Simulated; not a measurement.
Theory: DFT PBE, scalar-relativistic, plane waves, PAW. All cells share a 420 eV cutoff and Γ-centred k meshes spaced at most about 0.3 Å⁻¹ (about 0.25 or finer for metals, 2π included). No spin polarisation.

Temperature and zero-point effects are left out.

Question: Which of these relaxed structures of Si3B4 is the lowest in energy?
1.

```
CELL_PARAMETERS angstrom
0.00000 4.39113 4.39113
4.39113 0.00000 4.39113
4.39113 4.39113 0.00000
ATOMIC_POSITIONS crystal
Si 0.50000 0.00000 0.50000
Si 0.50000 0.00000 0.00000
Si 0.00000 0.00000 0.50000
Si 0.00000 0.50000 0.00000
Si 0.00000 0.50000 0.50000
Si 0.50000 0.50000 0.00000
B 0.89361 0.31918 0.89361
B 0.10639 0.10639 0.10639
B 0.89361 0.89361 0.89361
B 0.68082 0.10639 0.10639
B 0.89361 0.89361 0.31918
B 0.31918 0.89361 0.89361
B 0.10639 0.10639 0.68082
B 0.10639 0.68082 0.10639
```

2.

```
CELL_PARAMETERS angstrom
5.74868 0.00000 0.00000
0.00000 5.74868 0.00000
0.00000 0.00000 5.74868
ATOMIC_POSITIONS crystal
Si 0.25000 0.00000 0.50000
Si 0.50000 0.75000 0.00000
Si 0.75000 0.00000 0.50000
Si 0.50000 0.25000 0.00000
Si 0.00000 0.50000 0.75000
Si 0.00000 0.50000 0.25000
B 0.25000 0.25000 0.25000
B 0.25000 0.75000 0.75000
B 0.75000 0.75000 0.25000
B 0.75000 0.25000 0.75000
B 0.75000 0.75000 0.75000
B 0.75000 0.25000 0.25000
B 0.25000 0.25000 0.75000
B 0.25000 0.75000 0.25000
```

Answer: 1. The other, cell 2, lies 0.42 eV/atom higher. Forms: cell 1 Fm-3m; cell 2 Pm-3n. Counting B atoms around Si (those within 1.25 times the shortest such distance or 1.15 times the sum of covalent radii): cell 1 has Si 4; cell 2 has Si 4. Cell 1 holds B–B units of three or more atoms (shortest 1.87 Å); in cell 2 the shortest B–B distance is 2.87 Å. Both come from invented guesses. The lowest form computed isn't among them: it has space group P-43m (No. 215), 16.2 Å³/atom and lies 58 meV/atom below the best shown. Even the lowest of the cells shown lies +0.75 eV/atom against the elements.

Cells relaxed within their symmetry can be saddle points. Some types were kept out of the candidates beforehand, so the set may lack a known form.
